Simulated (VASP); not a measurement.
# Bi, band structure: which settings are enough?

Bi, R-3m (no. 166), 2 atoms in the cell. PBEsol, spin-orbit coupling; PAW potentials Bi_d (PBE set). VASP 6.6.1.

Wanted: band energies at the path's corners within 0.1 eV.

What the run is for: bands; Route: KPOINTS_OPT.

Caution: the series after EDIFF ran at its loose choice, so their scatter is partly unfinished convergence.

Band energies at the path's corners: the four highest filled and four next bands alone, counted from the Fermi level of the mesh, whose own shifts they hold.

POSCAR:
```
Bi
1.0
    2.2675000000      1.3091417354      3.9380000000
   -2.2675000000      1.3091417354      3.9380000000
    0.0000000000     -2.6182834708      3.9380000000
Bi
2
Direct
    0.7660000000      0.7660000000      0.7660000000
    0.2340000000      0.2340000000      0.2340000000
```

The series start from Plane-wave cutoff (eV): 280; Smearing width (eV): 0.1; k-point mesh: 8 × 8 × 8; Electronic threshold (eV): 1e-6; Precision mode (PREC): Accurate; Bands in all (NBANDS): 60; Aspherical gradient terms in the spheres (LASPH): yes. Each series keeps the choices made before it, and each single choice may use up half of a tolerance.

## Plane-wave cutoff (eV)

| Plane-wave cutoff (eV) | Band energies at the path's corners, largest deviation (eV) | Time (s) |
|---|---|---|
| 200 | 0.01 | 41 |
| 240 | 0.00 | 41 |
| 280 | 0.00 | 68 |
| 320 | 0.00 | 67 |
| 390 | 0.00 | 95 |
| 490 (reference) | 0.00 | 152 |

Chosen: 200, the loosest value from which every tighter one stays within half of the tolerance.

## Smearing width (eV)

| Smearing width (eV) | Band energies at the path's corners, largest deviation (eV) | Time (s) |
|---|---|---|
| 0.4 | 0.09 | 42 |
| 0.3 | 0.04 | 41 |
| 0.2 | 0.01 | 42 |
| 0.15 | 0.00 | 41 |
| 0.1 | 0.01 | 41 |
| 0.05 (reference) | 0.00 | 40 |

Chosen: 0.3.

These runs use the 8 × 8 × 8 mesh, and narrower widths need denser meshes.

## k-point mesh

| k-point mesh | Band energies at the path's corners, largest deviation (eV) | Time (s) |
|---|---|---|
| 4 × 4 × 4 | 0.06 | 30 |
| 7 × 7 × 7 | 0.00 | 37 |
| 8 × 8 × 8 | 0.00 | 41 |
| 10 × 10 × 10 | 0.00 | 53 |
| 12 × 12 × 12 (reference) | 0.00 | 67 |

Chosen: 7 × 7 × 7.

## Electronic threshold (eV)

| Electronic threshold (eV) | Band energies at the path's corners, largest deviation (eV) | Time (s) |
|---|---|---|
| 0.001 | 0.01 | 27 |
| 0.0001 | 0.00 | 30 |
| 1e-5 | 0.00 | 34 |
| 1e-6 | 0.00 | 37 |
| 1e-7 (reference) | 0.00 | 41 |

Chosen: 0.001.

## Precision mode (PREC)

| Precision mode (PREC) | Band energies at the path's corners, largest deviation (eV) | Time (s) |
|---|---|---|
| SingleN | 0.00 | 12 |
| Normal | 0.00 | 13 |
| Accurate (reference) | 0.00 | 27 |

Chosen: SingleN.

## Bands in all (NBANDS)

| Bands in all (NBANDS) | Band energies at the path's corners, largest deviation (eV) | Time (s) |
|---|---|---|
| 40 | 0.00 | 8.4 |
| 42 | 0.00 | 8.8 |
| 44 | 0.00 | 9.1 |
| 48 | 0.00 | 10 |
| 60 | 0.00 | 12 |
| 80 (reference) | 0.00 | 16 |

Chosen: 40.

## Aspherical gradient terms in the spheres (LASPH)

| Aspherical gradient terms in the spheres (LASPH) | Band energies at the path's corners, largest deviation (eV) | Time (s) |
|---|---|---|
| yes | 0.00 | 8.4 |
| no | 0.00 | 7.6 |

Chosen: yes; no other choice that stays within half of the tolerance saves 30 % of the time.

## All choices together

| Input | Band energies at the path's corners, largest deviation (eV) | Time (s) |
|---|---|---|
| the program's defaults (naive) | 0.04 | 15 |
| chosen settings | 0.01 | 8.4 |
| reference settings throughout | 0.00 | 349 |

The tolerance is met.

## The input

INCAR:
```
SYSTEM = Bi
GGA = PS
LSORBIT = .True.
MAGMOM = 0 0 0 0 0 0
LORBIT = 11
ISMEAR = 1
SIGMA = 0.3
LWAVE = .False.
LCHARG = .False.
NBANDS = 40
PREC = SingleN
LASPH = .True.
LREAL = .False.
ALGO = Normal
EDIFF = 0.001
NELM = 200
GGA_COMPAT = .False.
ENCUT = 200
KPAR = 8
```

KPOINTS:
```
Automatic mesh
0
Gamma
  7 7 7
  0 0 0
```

KPOINTS_OPT:
```
path GLB1,BZGX,QFP1Z,LP
12
line-mode
reciprocal
 0.0000000000  0.0000000000  0.0000000000  G
 0.5000000000  0.0000000000  0.0000000000  L

 0.5000000000  0.0000000000  0.0000000000  L
 0.5000000000  0.2403434496 -0.2403434496  B1

 0.7596565504  0.5000000000  0.2403434496  B
 0.5000000000  0.5000000000  0.5000000000  Z

 0.5000000000  0.5000000000  0.5000000000  Z
 0.0000000000  0.0000000000  0.0000000000  G

 0.0000000000  0.0000000000  0.0000000000  G
 0.3701717248  0.0000000000 -0.3701717248  X

 0.6298282752  0.3701717248  0.0000000000  Q
 0.5000000000  0.5000000000  0.0000000000  F

 0.5000000000  0.5000000000  0.0000000000  F
 0.6298282752  0.6298282752  0.2403434496  P1

 0.6298282752  0.6298282752  0.2403434496  P1
 0.5000000000  0.5000000000  0.5000000000  Z

 0.5000000000  0.0000000000  0.0000000000  L
 0.7596565504  0.3701717248  0.3701717248  P
```

Commands:
```
cat potpaw_PBE.64/Bi_d/POTCAR > POTCAR
mpirun -np 8 vasp_ncl > vasp.out
```

The naive input happens to agree within the tolerance here, in 15 s.

The chosen input took VASP 6.6.1 8.4 s on 8 cores (AMD EPYC 7R13 (Zen 3)), a shared host.

## An input that fails: mixing far too strong

What the run shows: internal error in RAD_INT: RHOPS /= RHOAE If you are not a developer, you should not encounter this problem. Please submit a bug report.

Changes against the starting input:
```
- NELM = 200
+ NELM = 90
+ IMIX = 1
+ AMIX = 2.5
+ BMIX = 0.0001
```
